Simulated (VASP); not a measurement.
**ZnS (strained zincblende), PBE single-point calculation: the unnamed code's output and VASP's**

```cif
data_structure
_symmetry_space_group_name_H-M 'P 1'
_symmetry_Int_Tables_number 1
_cell_length_a 3.8483
_cell_length_b 3.8483
_cell_length_c 3.8100
_cell_angle_alpha 60.329
_cell_angle_beta 60.329
_cell_angle_gamma 59.343
_cell_volume 39.89
loop_
_atom_site_label
_atom_site_type_symbol
_atom_site_fract_x
_atom_site_fract_y
_atom_site_fract_z
_atom_site_occupancy
Zn1 Zn 0.00000 0.00000 0.00000 1
S1 S 0.25000 0.25000 0.25000 1
```

The unnamed code printed

```
SCF 1 converged in 6 iterations: F = -4222.731754 eV  dr2 = 2.14e-9
  greatest PAW one-centre occupation: 0.983 electrons in one spin orbital (limit 2), on the Zn atom at site 0 (counted from 0), in its partial waves of l = 2
NSCF: frozen V_eff on 6 k-points
SCF converged after 6 iterations
Free energy (F): -4222.731754 eV
Harris-Foulkes:  -4222.731754 eV  (|F-HF|=7.92e-9)
Internal energy: -4222.731754 eV  (E = F + TS)
E sigma→0 (E₀):  -4222.731754 eV
Fermi energy:    6.693485 eV
--- Per-component energies (eV) ---
  E_band       = 3.212933
  E_kinetic    = 238.073997
  E_local      = -2047.974301  (includes V_loc(G=0)·N_el)
  E_nonlocal   = 642.817842
  E_hartree    = 856.099165
  E_xc         = -234.265559
  E_vxc        = -139.371671  (∫ρ·V_xc dr)
  E_paw        = -2428.631499  (= ΣΔE_a)
  E_vpaw       = -402.531271  (= ΣTr[D̂ρ^β])
  E_aug_tail   = -0.000355  (compensation charges beyond the density's cutoff)
  E_ewald      = -1248.851045
  E_smearing   = -0.000000  (= −TS)
  E_closure    = 0.000000  (closes the sum)
  Σ components = -4222.731754   (vs F -4222.731754, Δ=0.00e0)
--- Forces (eV/Å), atoms counted from 1 ---
  atom   1  Zn     0.00000000     0.00000000     0.00000000
  atom   2  S     -0.00000000    -0.00000000     0.00000000
  max |Σ_I F_I| component: 5.55e-17 eV/Å
--- Stress (GPa, compression-positive) ---
        1.047025      -0.000000       0.000000
       -0.000000       1.047025       0.000000
       -0.000000       0.000000       0.208967
  P = ⅓ Tr σ = 0.7677 GPa (7.677 kbar)
--- Band table (eV; the first three rows and the last of 59) ---
  k-point 0: bands = ["-7.4212", "-0.6553", "-0.6433", "-0.6433", "-0.1634", "-0.1581", "5.5961", "5.6682", "5.6682", "7.7046", "12.0237", "12.0252", "12.0252"]
  k-point 1: bands = ["-7.3066", "-0.6473", "-0.6293", "-0.6224", "-0.1643", "-0.1603", "4.5366", "5.4714", "5.5289", "8.5263", "11.9192", "12.2706", "12.2800"]
  k-point 2: bands = ["-7.0075", "-0.5995", "-0.5843", "-0.5762", "-0.1591", "-0.1591", "2.8389", "5.1448", "5.2250", "9.0803", "12.4798", "12.6530", "12.6782"]
  k-point 58: bands = ["-6.2303", "-0.6665", "-0.3098", "-0.3098", "-0.0900", "0.0308", "1.0539", "3.5333", "3.5333", "9.1401", "9.8383", "16.3734", "17.5325"]
```

Datasets and cutoffs are each program's own. VASP's cell holds 18 valence electrons and the unnamed code's 18. The unnamed code's stress includes a Pulay correction; VASP's doesn't.

What does VASP give for the same cell and level of theory?

gap between bands v and c 2.04 eV; least direct gap 2.04 eV; pressure 0.9 GPa.

From OUTCAR

```
k-points           NKPTS =     59   k-points in BZ     NKDIM =     59   number of bands    NBANDS=     16

   NELECT =      18.0000    total number of electrons

   dimension x,y,z NGX =    30 NGY =   30 NGZ =   28
   dimension x,y,z NGXF=    60 NGYF=   60 NGZF=   56

  energy-cutoff  :      520.00
  volume of cell :       39.89
      direct lattice vectors                 reciprocal lattice vectors
     0.000000000  2.694085831  2.747967548    -0.185591711  0.185591711  0.181952658
     2.694085831  0.000000000  2.747967548     0.185591711 -0.185591711  0.181952658
     2.694085831  2.694085831  0.000000000     0.185591711  0.185591711 -0.181952658

 k-points in reciprocal lattice and weights: KPOINTS created by Atomic Simulation Env
   0.00000000  0.00000000  0.00000000       0.002
   0.12500000 -0.00000000  0.00000000       0.016
   0.25000000 -0.00000000  0.00000000       0.016
   0.37500000 -0.00000000  0.00000000       0.016
   0.50000000 -0.00000000  0.00000000       0.008
   0.12500000  0.12500000  0.00000000       0.004
   0.25000000  0.12500000  0.00000000       0.016
   0.37500000  0.12500000  0.00000000       0.016
   ...

 E-fermi :   2.4220

 k-point     1 :       0.0000    0.0000    0.0000
  band No.  band energies     occupation
      1     -11.0585      2.00000
      2      -4.2985      2.00000
      3      -4.2865      2.00000
      4      -4.2865      2.00000
      5      -3.8086      2.00000
      6      -3.8033      2.00000
      7       1.9567      2.00000
      8       2.0281      2.00000
      9       2.0281      2.00000
     10       4.0694      0.00000
     11       8.4107      0.00000
     12       8.4116      0.00000
     13       8.4116      0.00000
     14      13.5632      0.00000
     15      13.8338      0.00000
     16      13.9193      0.00000

 k-point     2 :       0.1250   -0.0000    0.0000
  band No.  band energies     occupation
      1     -10.9440      2.00000
      2      -4.2903      2.00000
      3      -4.2724      2.00000
      4      -4.2656      2.00000
      5      -3.8095      2.00000
      6      -3.8055      2.00000
      7       0.8958      2.00000
      8       1.8317      2.00000
      9       1.8890      2.00000
     10       4.8917      0.00000
     11       8.3046      0.00000
     12       8.6591      0.00000
     13       8.6681      0.00000
     14      13.0298      0.00000
     15      13.2951      0.00000
     16      14.6114      0.00000

 k-point     3 :       0.2500   -0.0000    0.0000
  band No.  band energies     occupation
      1     -10.6452      2.00000
      2      -4.2425      2.00000
      3      -4.2275      2.00000
      4      -4.2194      2.00000
      5      -3.8043      2.00000
      6      -3.8042      2.00000
      7      -0.8025      2.00000
      8       1.5052      2.00000
      9       1.5853      2.00000
     10       5.4457      0.00000
     11       8.8656      0.00000
     12       9.0422      0.00000
     13       9.0685      0.00000
     14      12.9117      0.00000
     15      13.0187      0.00000
     16      14.1991      0.00000

 k-point     4 :       0.3750   -0.0000    0.0000
  band No.  band energies     occupation
      1     -10.3066      2.00000
      2      -4.1971      2.00000
      3      -4.1823      2.00000
      4      -4.0220      2.00000
      5      -3.7905      2.00000
      6      -3.7850      2.00000
      7      -2.3063      2.00000
      8       1.2142      2.00000
      9       1.3145      2.00000
     10       5.3668      0.00000
     11       8.9442      0.00000
     12       9.0949      0.00000
     13      10.2326      0.00000
     14      13.7847      0.00000
     15      14.0356      0.00000
     16      14.1331      0.00000

 k-point     5 :       0.5000   -0.0000    0.0000
  band No.  band energies     occupation
      1     -10.1513      2.00000
      2      -4.1864      2.00000
      3      -4.1703      2.00000
      4      -3.7802      2.00000
      5      -3.7737      2.00000
      6      -3.6070      2.00000
      7      -3.2120      2.00000
      8       1.1010      2.00000
      9       1.2093      2.00000
     10       5.2878      0.00000
     11       8.8612      0.00000
     12       9.0235      0.00000
     13      10.8419      0.00000
     14      14.1187      0.00000
     15      15.3114      0.00000
     16      15.4524      0.00000

 k-point     6 :       0.1250    0.1250    0.0000
  band No.  band energies     occupation
      1     -10.9093      2.00000
      2      -4.3154      2.00000
      3      -4.2478      2.00000
      4      -4.2478      2.00000
      5      -3.8250      2.00000
      6      -3.7933      2.00000
      7       0.8951      2.00000
      8       1.6356      2.00000
      9       1.6356      2.00000
     10       5.2336      0.00000
     11       7.7328      0.00000
     12       9.0370      0.00000
     13       9.0370      0.00000
     14      11.9110      0.00000
     15      14.1109      0.00000
     16      15.0462      0.00000

 ...

  Total        0.3020081      0.3020081      0.0946483      0.0000000      0.0000000      0.0000000
  in kB       12.1301099     12.1301099      3.8015327      0.0000000      0.0000000      0.0000000
  external PRESSURE =       9.3539175 kB  Pullay stress =       0.0000000 kB

 POSITION                                       TOTAL-FORCE (eV/Angst)
 -----------------------------------------------------------------------------------
      0.00000      0.00000      0.00000        -0.000000     -0.000000     -0.000000
      1.34704      1.34704      1.37398         0.000000      0.000000      0.000000
 -----------------------------------------------------------------------------------
    total drift:                                0.000007      0.000007      0.000013

  FREE ENERGIE OF THE ION-ELECTRON SYSTEM (eV)
  ---------------------------------------------------
  free  energy   TOTEN  =        -6.8494519302 eV

  energy  without entropy=       -6.8494519301  energy(sigma->0) =       -6.84945193
```

Time and hardware: the PBE single point behind this (2 atoms in its input) took 36 s (wall time) on one MPI rank of Intel Xeon Platinum 8488C. Command: `mpirun -np 1 vasp_std`. The host was shared with other jobs.
